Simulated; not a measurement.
Theory: DFT PBE, scalar-relativistic, plane waves, PAW. Settings: cutoff 420 eV, Γ-centred meshes spaced at most about 0.3 Å⁻¹, and about 0.25 Å⁻¹ or finer for metals (2π included), Gaussian smearing. Spin is collinear in cells that carry moments; the others ran without spin or lost their moments.

All energies are static (0 K, no zero-point motion).

Two relaxed structures of In2WSe3:

A. (no moments)

```xyz
6
Lattice="3.4805 0.0000 0.0000 -1.7402 3.0142 0.0000 0.0000 0.0000 15.4713" Properties=species:S:1:pos:R:3 pbc="T T T"
In    1.7402    1.0047    9.8035
In    1.7402    1.0047    5.6679
W     0.0000    0.0000    0.0000
Se    0.0000    2.0095   13.8488
Se    0.0000    2.0095    1.6226
Se    0.0000    0.0000    7.7357
```

B. (parallel moments up to 0.9 μB)

```xyz
12
Lattice="7.6464 0.0000 0.0000 -3.8232 6.6220 0.0000 0.0000 0.0000 6.2325" Properties=species:S:1:pos:R:3 pbc="T T T"
In    0.0000    4.4146    0.0000
In    0.0000    4.4146    3.1162
In    3.8232    2.2073    3.1162
In    3.8232    2.2073    0.0000
Se    5.5762    0.0000    4.6744
Se   -1.0351    1.7929    1.5581
Se    2.0702    0.0000    1.5581
Se    2.7881    4.8291    1.5581
Se    1.0351    1.7929    4.6744
Se   -2.7881    4.8291    4.6744
W     0.0000    0.0000    0.0000
W     0.0000    0.0000    3.1162
```

Question: Which would you expect to be lower, and how large is the difference?

Answer: A is lower, by 102 meV/atom. A has space group P-6m2 (No. 187), 27.1 Å³/atom and no gap on its mesh; B has In and W ordered on nickel arsenide sites, space group P6_3/mcm (No. 193), 26.3 Å³/atom and no gap. Counting Se atoms around In and W (those within 1.25 times the shortest such distance or 1.15 times the sum of covalent radii, 1.27 where that leaves under three; the shortest distance is added where it exceeds 1.18 times the sum of covalent radii), A has In 3, W 6 and B has In 6 from 3.2 Å, W 6. Their magnetic states differ too. Both come from invented guesses.

No dispersion correction is applied, so the spacing and binding between layers, chains or molecules are poorly described (P-6m2), and this can change margins and order among such cells. These runs have no spin–orbit coupling, which can matter for W. The magnetic state reached may not be the lowest. Cells relaxed within their symmetry can be saddle points. Some structure types and database cells were kept out of the candidates from the start, so a known form may be missing.
